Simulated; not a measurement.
Br started on a N site in zincblende BN, 64 atoms, charge 0

All numbers come from an electronic-structure code (PAW, plane waves, no spin–orbit coupling) at the single k point (¼, ¼, ¼) without its symmetry partners. The atoms were relaxed with PBEsol in a fixed cell; other functionals are single points on those atoms unless said otherwise. The valence top and gap of the host come from its small cell on a dense mesh, with the band extrema sought between the mesh points, lined up by the mean potential, PBEsol gap 4.30 eV, HSE06 gap 5.80 eV, r²SCAN gap 5.01 eV.

Relaxed structure:

```yaml
crystal:
  lattice:
    - [7.21159, 0.00000, 0.00000]
    - [0.00000, 7.21159, 0.00000]
    - [0.00000, 0.00000, 7.21159]
  atoms:
    - { symbol: B, position: [0.99906, 0.99769, 0.99933] }
    - { symbol: B, position: [0.00305, 0.00396, 0.49858] }
    - { symbol: B, position: [0.99654, 0.49167, 0.99674] }
    - { symbol: B, position: [0.00050, 0.49880, 0.49847] }
    - { symbol: B, position: [0.49835, 0.00395, 0.00331] }
    - { symbol: B, position: [0.49875, 0.00302, 0.49893] }
    - { symbol: B, position: [0.49828, 0.49875, 0.00071] }
    - { symbol: B, position: [0.47541, 0.47789, 0.47554] }
    - { symbol: B, position: [0.25112, 0.25006, 0.99906] }
    - { symbol: B, position: [0.24579, 0.24669, 0.49904] }
    - { symbol: B, position: [0.24521, 0.75026, 0.00258] }
    - { symbol: B, position: [0.24660, 0.75079, 0.49871] }
    - { symbol: B, position: [0.75600, 0.25229, 0.99723] }
    - { symbol: B, position: [0.75114, 0.24930, 0.49873] }
    - { symbol: B, position: [0.75023, 0.75118, 0.99982] }
    - { symbol: B, position: [0.77325, 0.77727, 0.47244] }
    - { symbol: B, position: [0.24912, 0.99985, 0.24935] }
    - { symbol: B, position: [0.24566, 0.00364, 0.75001] }
    - { symbol: B, position: [0.24528, 0.49891, 0.24547] }
    - { symbol: B, position: [0.24830, 0.49882, 0.75057] }
    - { symbol: B, position: [0.74977, 0.00357, 0.24591] }
    - { symbol: B, position: [0.75060, 0.00095, 0.75079] }
    - { symbol: B, position: [0.75038, 0.49882, 0.24849] }
    - { symbol: B, position: [0.80500, 0.44409, 0.80514] }
    - { symbol: B, position: [0.99882, 0.25005, 0.25134] }
    - { symbol: B, position: [0.99706, 0.25228, 0.75619] }
    - { symbol: B, position: [0.00233, 0.75027, 0.24541] }
    - { symbol: B, position: [0.99961, 0.75119, 0.75041] }
    - { symbol: B, position: [0.49881, 0.24667, 0.24598] }
    - { symbol: B, position: [0.49856, 0.24929, 0.75134] }
    - { symbol: B, position: [0.49853, 0.75079, 0.24681] }
    - { symbol: B, position: [0.47215, 0.77740, 0.77350] }
    - { symbol: N, position: [0.12480, 0.12498, 0.12504] }
    - { symbol: N, position: [0.12550, 0.12503, 0.62520] }
    - { symbol: N, position: [0.12470, 0.62502, 0.12491] }
    - { symbol: N, position: [0.12412, 0.62545, 0.62486] }
    - { symbol: N, position: [0.62497, 0.12498, 0.12574] }
    - { symbol: N, position: [0.62504, 0.12621, 0.62522] }
    - { symbol: N, position: [0.62467, 0.62542, 0.12430] }
    - { symbol: N, position: [0.37411, 0.37484, 0.12476] }
    - { symbol: N, position: [0.37005, 0.37130, 0.62292] }
    - { symbol: N, position: [0.37371, 0.87591, 0.12546] }
    - { symbol: N, position: [0.36912, 0.88124, 0.62498] }
    - { symbol: N, position: [0.87523, 0.37349, 0.13173] }
    - { symbol: N, position: [0.88137, 0.36974, 0.62127] }
    - { symbol: N, position: [0.87488, 0.87559, 0.12445] }
    - { symbol: N, position: [0.87930, 0.88083, 0.62221] }
    - { symbol: N, position: [0.37404, 0.12502, 0.37426] }
    - { symbol: N, position: [0.37413, 0.12550, 0.87555] }
    - { symbol: N, position: [0.36976, 0.62469, 0.36994] }
    - { symbol: N, position: [0.36937, 0.62784, 0.87941] }
    - { symbol: N, position: [0.87532, 0.12550, 0.37435] }
    - { symbol: N, position: [0.87616, 0.11858, 0.87640] }
    - { symbol: N, position: [0.87920, 0.62783, 0.36957] }
    - { symbol: N, position: [0.87923, 0.62905, 0.87940] }
    - { symbol: N, position: [0.12457, 0.37486, 0.37432] }
    - { symbol: N, position: [0.13155, 0.37351, 0.87545] }
    - { symbol: N, position: [0.12522, 0.87593, 0.37391] }
    - { symbol: N, position: [0.12425, 0.87561, 0.87511] }
    - { symbol: N, position: [0.62275, 0.37131, 0.37022] }
    - { symbol: N, position: [0.62111, 0.36968, 0.88158] }
    - { symbol: N, position: [0.62480, 0.88119, 0.36934] }
    - { symbol: N, position: [0.62202, 0.88083, 0.87950] }
    - { symbol: Br, position: [0.63207, 0.62156, 0.63222] }
```

Chemical potentials μ are those of reference phases of the elements at zero temperature by the same functional (the usual solids, diamond for C, grey Sn, and the molecules H2, N2, O2, F2, Cl2, Br2 and S8).

| functional | E(defect) − E(host) − Σ nμ + q·E_VBM (eV) | monopole (eV) | alignment (eV) | formation energy at E_F = VBM (eV) | moment (μB) | wall time, shared host |
| --- | --- | --- | --- | --- | --- | --- |
| PBEsol | 14.95 | 0.00 | 0.00 | 14.95 | 0 (no spin) | 61 s on NVIDIA H100 (relaxation) |
| HSE06 | 16.13 | 0.00 | 0.00 | 16.13 | 0 (no spin) | 39 s on NVIDIA H100 |
| r²SCAN | 16.40 | 0.00 | 0.00 | 16.40 | 0 (no spin) | 13 s on NVIDIA H100 |

HSE06 one-electron levels near the gap (the ten most localised at most), from the host's valence top:

| level (eV) | spin | filling | atoms sharing it | element of the atom with most weight |
| --- | --- | --- | --- | --- |
| -0.22 | both | 2.00 | 42.6 | spread |
| -0.10 | both | 2.00 | 22.3 | spread |
| 4.63 | both | 2.00 | 11.4 | B |

r²SCAN one-electron levels near the gap (the ten most localised at most), from the host's valence top:

| level (eV) | spin | filling | atoms sharing it | element of the atom with most weight |
| --- | --- | --- | --- | --- |
| -0.20 | both | 2.00 | 42.3 | spread |
| -0.09 | both | 2.00 | 23.6 | spread |
| 4.29 | both | 2.00 | 11.9 | B |

All elements are taken at their own reference at once; growth conditions shift these energies, within the limits that competing phases set.

One k point and a cell of this size can leave errors of several tenths of an eV in such numbers.
